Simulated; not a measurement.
All numbers below come from an electronic-structure code, DFT PBE, scalar-relativistic, plane waves, PAW. All cells share a 420 eV cutoff and Γ-centred k meshes spaced about 0.3 Å⁻¹ or finer (0.25 for metals, 2π included). No spin polarisation in the final relaxations.

These are static total energies at zero pressure. All come from trial cells, and lower structures may exist.

**Question.** These unrelaxed guesses for BiSbS3 are each relaxed within their symmetry. Order them by the energy at which they end, lowest first.
A.

```
CELL_PARAMETERS angstrom
3.95000 0.00000 0.00000
-1.97500 3.42080 0.00000
0.00000 0.00000 18.60000
ATOMIC_POSITIONS crystal
Sb 0.66667 0.33333 0.40000
Sb 0.33333 0.66667 0.60000
Bi 0.33333 0.66667 0.10000
Bi 0.66667 0.33333 0.90000
S 0.33333 0.66667 0.31500
S 0.66667 0.33333 0.68500
S 0.00000 0.00000 0.50000
S 0.66667 0.33333 0.18500
S 0.33333 0.66667 0.81500
S 0.00000 0.00000 0.00000
```

B.

```
CELL_PARAMETERS angstrom
6.89500 -1.92500 0.00000
6.89500 1.92500 0.00000
-0.82711 0.00000 9.45389
ATOMIC_POSITIONS crystal
Sb 0.62320 0.62320 0.55660
Sb 0.37680 0.37680 0.44340
Bi 0.20570 0.20570 0.13830
Bi 0.79430 0.79430 0.86170
S 0.62310 0.62310 0.02830
S 0.71790 0.71790 0.34330
S 0.03390 0.03390 0.28600
S 0.37690 0.37690 0.97170
S 0.28210 0.28210 0.65670
S 0.96610 0.96610 0.71400
```

C.

```
CELL_PARAMETERS angstrom
5.80000 0.00000 0.00000
0.00000 3.95000 0.00000
-0.38389 0.00000 10.99330
ATOMIC_POSITIONS crystal
Sb 0.22400 0.75000 0.73600
Sb 0.77600 0.25000 0.26400
Bi 0.22400 0.75000 0.08800
Bi 0.77600 0.25000 0.91200
S 0.77600 0.75000 0.73600
S 0.22400 0.25000 0.56400
S 0.22400 0.25000 0.26400
S 0.77600 0.75000 0.43600
S 0.77600 0.75000 0.08800
S 0.22400 0.25000 0.91200
```

**Answer.** B (ends in C2/m, 0 meV/atom), A (ends in P-3m1, 14 meV/atom), C (ends in P2_1/m, 37 meV/atom).

No dispersion correction is applied, so the spacing and binding between layers, chains or molecules are poorly described (C2/m, P-3m1, P2_1/m), and this can change margins and order among such cells. Spin–orbit coupling, which can matter for Bi and Sb, is left out. With atoms moved at random, P-3m1 came back. Without a clear test, and held by symmetry: C2/m and P2_1/m. Some candidate types were left out of the draw beforehand, so a known form may be missing.

Timing: 6 of the runs behind this (PBE cell relaxation; inputs of 10 atoms) took 30 s to 6.9 min of wall time each (median 2.7 min), on 1 to 4 threads of AMD EPYC 7R43 (Zen 3). Launch command of the longest: `dft run input.yaml --threads 1 --pin off --max-ram 2560MiB --backend cpu --events-out ev --progress --plain --runs-dir out`. The hosts were shared with other jobs. The program was a development build.
